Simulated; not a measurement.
Computed with DFT PBE, scalar-relativistic, plane waves, PAW. All cells share a 420 eV cutoff and Γ-centred k meshes spaced at most about 0.3 Å⁻¹ (about 0.25 or finer for metals, 2π included). No spin polarisation.

Each guess is relaxed in cell and atoms at zero pressure, on a coarse mesh first where it starts far from rest and then on a converged one. The steps can't lower the symmetry of the start, but it can rise. Energies are static (0 K, no zero-point motion).

Two unrelaxed guesses for Al3GaIr:

A.

```yaml
crystal:
  lattice:
    - [4.00956, 0.00000, 0.00000]
    - [0.00000, 4.00956, 0.00000]
    - [0.00000, 0.00000, 4.00956]
  atoms:
    - { symbol: Al, position: [0.00000, 0.50000, 0.00000] }
    - { symbol: Al, position: [0.00000, 0.00000, 0.50000] }
    - { symbol: Al, position: [0.50000, 0.00000, 0.00000] }
    - { symbol: Ga, position: [0.00000, 0.00000, 0.00000] }
    - { symbol: Ir, position: [0.50000, 0.50000, 0.50000] }
```

B.

```yaml
crystal:
  lattice:
    - [4.16122, 0.00000, 0.00000]
    - [-2.08061, 3.60372, 0.00000]
    - [0.00000, 0.00000, 6.56642]
  atoms:
    - { symbol: Al, position: [0.00000, 0.00000, 0.00449] }
    - { symbol: Al, position: [0.33333, 0.66667, 0.36494] }
    - { symbol: Al, position: [0.66667, 0.33333, 0.62586] }
    - { symbol: Ga, position: [0.66667, 0.33333, 0.22507] }
    - { symbol: Ir, position: [0.33333, 0.66667, 0.77965] }
```

Problem. Which guess leads to the lower structure, and by how much?

Solution. B ends lower, by 1.29 eV/atom. A: Pm-3m at 12.9 Å³/atom → Pm-3m (antiperovskite type) at 19.3 Å³/atom; B: P3m1 at 19.7 Å³/atom → P3m1 at 16.7 Å³/atom. Counting all near atoms (those within 1.25 times the shortest distance at each site; a plus sign parts nearer from farther groups; a slash parts the counts of unlike sites), the end of A has Al 2, Ga 6, Ir 12+8 and the end of B has Al 8/3+6/11, Ga 11, Ir 11. End of A. Conventional cell: a = 4.590 Å. Around Al lie 2 Ga at 2.30 Å, 4 Ir at 3.25 Å and 8 Al at 3.25 Å; Ga is surrounded by 6 Al at 2.30 Å; Ir is surrounded by 12 Al at 3.25 Å. End of B. Conventional cell: a = 4.329 Å, c = 5.146 Å. Al on its first site has 3 Ir at 2.50 Å, 3 Al at 2.80 Å and 3 Ga at 2.85 Å; Ga has 8 Al at 2.51–2.85 Å and 3 Ir at 2.92 Å; Ir is surrounded by 8 Al at 2.50–2.74 Å and 3 Ga at 2.92 Å; 2 more sites not described.

Cells without such a test can be saddle points. Shaken at random and relaxed again, the end of B falls into a cell with space group Cm (No. 8), 62 meV/atom lower and the lowest form computed, so it is a saddle point or a shallow minimum. Spin–orbit coupling, which can matter for Ir, is left out. Some types were kept out of the candidates beforehand, so the set may lack a known form.
